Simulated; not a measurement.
Input

```yaml
crystal:
  lattice:
    - [-1.45995889, 1.45995889, 1.45995889]
    - [1.45995889, -1.45995889, 1.45995889]
    - [1.45995889, 1.45995889, -1.45995889]
  atoms:
    - { symbol: Co, position: [0.0, 0.0, 0.0], spin: 1.826 }
hamiltonian:
  xc: pbe
  pseudopotentials:
    kind: paw
    paw:
      Co: "pseudopotentials/Co.paw"
basis:
  ecutwfc: 420
  fft_grid_basis: typed
kpoints:
  mp_grid: { grid: [18, 18, 18], shift: [0, 0, 0] }
magnetization:
  spin_polarized: true
scf:
  occupations: { method: fermi_dirac, width: 0.05 }
  lower_state_search: "off"
output:
  stress: true
  write_density: true
  write_potential: true
  elf: true
  volumetric_format: npy
```

Terminal output

```
Engine: dft, x86_64-unknown-linux-gnu
Pseudopotentials: kind: paw
Pseudopotential: Co, paw, valence charge 17, recommended cutoff 420 eV (normal) 
Functional definition: PBE
  parameter kappa = 0.804
  parameter beta = 0.06672455060314922
  exchange = pbe_x(kappa = kappa, mu = beta*pi^2/3)
  correlation = pbe_c(beta = beta)
Crystal: 1 atoms, lattice volume = 12.447 Å³
Basis set: ecut = 420 eV, 225 PW (Γ)
Bands: 14, of which v1, the nominal top of the filled ones, is band 9 counted from 1 (8 counted from 0)
Symmetry: 48 space group operations
Space group: Im-3m (ITA 229), of the structure as read, at distance tolerance 2.3e-5 Å
Magnetic group: BNS 229.140 (UNI 1642), of the structure as read, at distance tolerance 2.3e-5 Å
k-points: 195 of 5832
Non-local potential: Co, projectors of the file, l = 0: 3, l = 1: 2, l = 2: 3, l = 3: 1
PAW form: soft (Blöchl's): semilocal exchange-correlation on the pseudo side does not see the compensation charge
PAW one-centre angular grid: Co, 590 points (default); XC on 64 Gauss nodes
Initial density: superposition of atomic densities (chi_scale 0.1, normalization cell)
Starting moments: Σ|m| = 1.826 μB on 1 of 1 site
Initial wavefunctions: pseudopotential atomic-orbital guess
Functional: x = pbe(κ = 0.804, μ = 0.2195149727645171), c = pbe(β = 0.06672455060314922)
iter 1 solved again at ethr=1.43e-4 eV; its pass at ethr=3.10e-3 eV (dr2=2.43e-2 eV) is discarded
SCF iter   1: F=—  HF=-5125.847953 eV  |F-HF|=—  |Δ(HF+E_count)|=         —  Δρ=5.34e-2 (↑3.10e-2 ↓5.34e-2)  dr2=2.43e-2  dr2_m=1.97e-1  M=1.791 μB ∫|m|=1.823 μB  β_m=1.00  ethr=1.43e-4  ⟨swp⟩=1.0  Hψ=35729  notcnv=0
SCF iter   2: F=—  HF=-5125.865179 eV  |F-HF|=—  |Δ(HF+E_count)|=   1.72e-2  Δρ=1.62e-2 (↑1.02e-2 ↓1.62e-2)  dr2=6.19e-3  dr2_m=1.24e-2  M=1.786 μB ∫|m|=1.895 μB  β_m=1.00  ethr=1.43e-4  ⟨swp⟩=2.9  Hψ=11784  notcnv=0
SCF iter   3: F=—  HF=-5125.903406 eV  |F-HF|=—  |Δ(HF+E_count)|=   3.82e-2  Δρ=9.45e-3 (↑5.45e-3 ↓9.45e-3)  dr2=3.35e-3  dr2_m=2.83e-3  M=1.799 μB ∫|m|=1.934 μB  β_m=1.00  ethr=3.64e-5  ⟨swp⟩=2.0  Hψ=10054  notcnv=0  defer=11
SCF iter   4: F=—  HF=-5125.935721 eV  |F-HF|=—  |Δ(HF+E_count)|=   3.23e-2  Δρ=4.38e-3 (↑4.38e-3 ↓1.25e-3)  dr2=9.27e-4  dr2_m=7.34e-4  M=1.808 μB ∫|m|=1.953 μB  β_m=1.00  ethr=1.97e-5  ⟨swp⟩=2.0  Hψ=10466  notcnv=0  defer=18
SCF iter   5: F=—  HF=-5125.957726 eV  |F-HF|=—  |Δ(HF+E_count)|=   2.20e-2  Δρ=2.46e-3 (↑2.30e-3 ↓2.46e-3)  dr2=6.37e-5  dr2_m=5.55e-4  M=1.819 μB ∫|m|=1.969 μB  β_m=1.00  ethr=5.45e-6  ⟨swp⟩=2.1  Hψ=7241  notcnv=0  defer=18
SCF iter   6: F=—  HF=-5125.970228 eV  |F-HF|=—  |Δ(HF+E_count)|=   1.25e-2  Δρ=2.04e-3 (↑1.37e-3 ↓2.04e-3)  dr2=9.56e-5  dr2_m=2.42e-4  M=1.825 μB ∫|m|=1.980 μB  β_m=1.00  ethr=3.74e-7  ⟨swp⟩=2.0  Hψ=8956  notcnv=0  defer=18
SCF iter   7: F=—  HF=-5125.977750 eV  |F-HF|=—  |Δ(HF+E_count)|=   7.52e-3  Δρ=2.12e-3 (↑1.26e-3 ↓2.12e-3)  dr2=2.12e-4  dr2_m=1.45e-4  M=1.831 μB ∫|m|=1.988 μB  β_m=1.00  ethr=3.74e-7  ⟨swp⟩=2.1  Hψ=8642  notcnv=0  defer=18
SCF iter   8: F=—  HF=-5125.982142 eV  |F-HF|=—  |Δ(HF+E_count)|=   4.39e-3  Δρ=1.76e-3 (↑8.47e-4 ↓1.76e-3)  dr2=1.74e-4  dr2_m=8.97e-5  M=1.835 μB ∫|m|=1.995 μB  β_m=0.30  ethr=3.74e-7  ⟨swp⟩=2.1  Hψ=8312  notcnv=0  defer=18
Mixer restart at iter 8: flushing history
spin-set hold released at iteration 8 (site moments contracting): the magnetisation degrees of freedom join the quasi-Newton model from the next iteration; the mixer history was flushed
SCF iter   9: F=—  HF=-5125.984966 eV  |F-HF|=—  |Δ(HF+E_count)|=   2.82e-3  Δρ=1.43e-3 (↑1.43e-3 ↓1.41e-3)  dr2=5.04e-5  dr2_m=1.57e-4  M=1.838 μB ∫|m|=1.999 μB  β_m=0.65  ethr=3.74e-7  ⟨swp⟩=2.0  Hψ=8576  notcnv=0  defer=18
SCF iter  10: F=—  HF=-5125.989097 eV  |F-HF|=—  |Δ(HF+E_count)|=   4.13e-3  Δρ=5.70e-3 (↑2.23e-3 ↓5.70e-3)  dr2=4.20e-3  dr2_m=3.92e-4  M=1.854 μB ∫|m|=2.018 μB  β_m=0.49  ethr=2.97e-7  ⟨swp⟩=2.4  Hψ=10457  notcnv=0  defer=18
SCF iter  11: F=—  HF=-5125.988215 eV  |F-HF|=—  |Δ(HF+E_count)|=   8.82e-4  Δρ=1.32e-3 (↑1.32e-3 ↓1.05e-3)  dr2=7.58e-6  dr2_m=1.58e-4  M=1.850 μB ∫|m|=2.016 μB  β_m=0.74  ethr=2.97e-7  ⟨swp⟩=2.2  Hψ=11283  notcnv=0  defer=22
SCF iter  12: F=—  HF=-5125.988286 eV  |F-HF|=—  |Δ(HF+E_count)|=   7.08e-5  Δρ=8.27e-5 (↑8.27e-5 ↓5.52e-5)  dr2=5.57e-8  dr2_m=5.41e-7  M=1.851 μB ∫|m|=2.018 μB  β_m=0.87  ethr=5.88e-10  ⟨swp⟩=7.8  Hψ=39007  notcnv=0
SCF iter  13: F=-5125.988286 eV  HF=-5125.988286 eV  |F-HF|=1.09e-9  |Δ(HF+E_count)|=   3.53e-7  Δρ=9.54e-6 (↑9.54e-6 ↓7.94e-6)  dr2=8.43e-9  dr2_m=4.76e-9  M=1.851 μB ∫|m|=2.018 μB  ethr=3.28e-10  ⟨swp⟩=7.8  Hψ=30375  notcnv=0
SCF 1 converged in 13 iterations: F = -5125.988286 eV  dr2 = 8.43e-9
SCF converged after 13 iterations
Magnetization: 1.8513 μB (9.4256 up, 7.5744 down)
Absolute magnetization: 2.0181 μB (∫|ρ↑−ρ↓|, with the PAW one-centre terms)
Spin contamination: 0.0369 ħ² per cell (⟨S²⟩ above its minimum at these occupations)
Per-site moments (μB) at R_I (Å): [(1.9290961209836528, 1.043098226957268)]
Free energy (F): -5125.988286 eV
Harris-Foulkes:  -5125.988286 eV  (|F-HF|=1.09e-9)
Internal energy: -5125.975762 eV  (E = F + TS)
E sigma→0 (E₀):  -5125.982024 eV
Entropy (-TS):   -0.012523 eV (-12.523 meV/atom)
Fermi energy:    16.167547 eV
--- Per-component energies (eV) ---
  E_band       = -290.998828
  E_kinetic    = 449.331905
  E_local      = -3024.649613  (includes V_loc(G=0)·N_el)
  E_nonlocal   = 455.030616
  E_hartree    = 1260.199152
  E_xc         = -157.500405
  E_vxc        = -203.126689  (∫ρ·V_xc dr)
  E_paw        = -1515.050589  (= ΣΔE_a)
  E_vpaw       = -487.977085  (= ΣTr[D̂ρ^β])
  E_aug_tail   = 0.000074  (compensation charges beyond the density's cutoff)
  E_ewald      = -2593.336902
  E_smearing   = -0.012523  (= −TS)
  E_closure    = 0.000000  (closes the sum)
  Σ components = -5125.988286   (vs F -5125.988286, Δ=0.00e0)
--- Stress (GPa, compression-positive) ---
      -17.453467       0.000000      -0.000000
        0.000000     -17.453467      -0.000000
        0.000000       0.000000     -17.453467
  P = ⅓ Tr σ = -17.4535 GPa (-174.535 kbar)
--- Band table (eV; the first three rows and the last of 390) ---
  k-point 0 ↑: bands = ["-80.3442", "-43.4774", "-43.4774", "-43.4774", "7.5531", "13.2394", "13.2394", "13.2394", "14.0656", "14.0656", "39.9397", "39.9397", "39.9397", "44.1716"]
  k-point 1 ↑: bands = ["-80.3433", "-43.4835", "-43.4795", "-43.4774", "7.6705", "13.2136", "13.2383", "13.2921", "14.0407", "14.0676", "38.9078", "39.7000", "39.7590", "43.0400"]
  k-point 2 ↑: bands = ["-80.3405", "-43.5008", "-43.4856", "-43.4773", "8.0172", "13.1400", "13.2265", "13.4462", "13.9838", "14.0740", "36.6269", "38.8556", "39.3355", "41.2363"]
  k-point 194 ↓: bands = ["-77.9587", "-41.3576", "-41.3576", "-41.3576", "12.9842", "12.9842", "16.9353", "16.9353", "16.9353", "24.7204", "24.7204", "24.7204", "30.6699", "30.6699"]
```

Command:

```sh
dft run input.yaml --threads 1 --pin off --max-ram 3584MiB --backend cpu --events-out ev --progress --plain --runs-dir out
```

On 1 thread of Intel(R) Xeon(R) Platinum 8259CL CPU @ 2.50GHz (Skylake/Cascade Lake) (shared host) this took about 13 s of wall time and 12 s of CPU time.
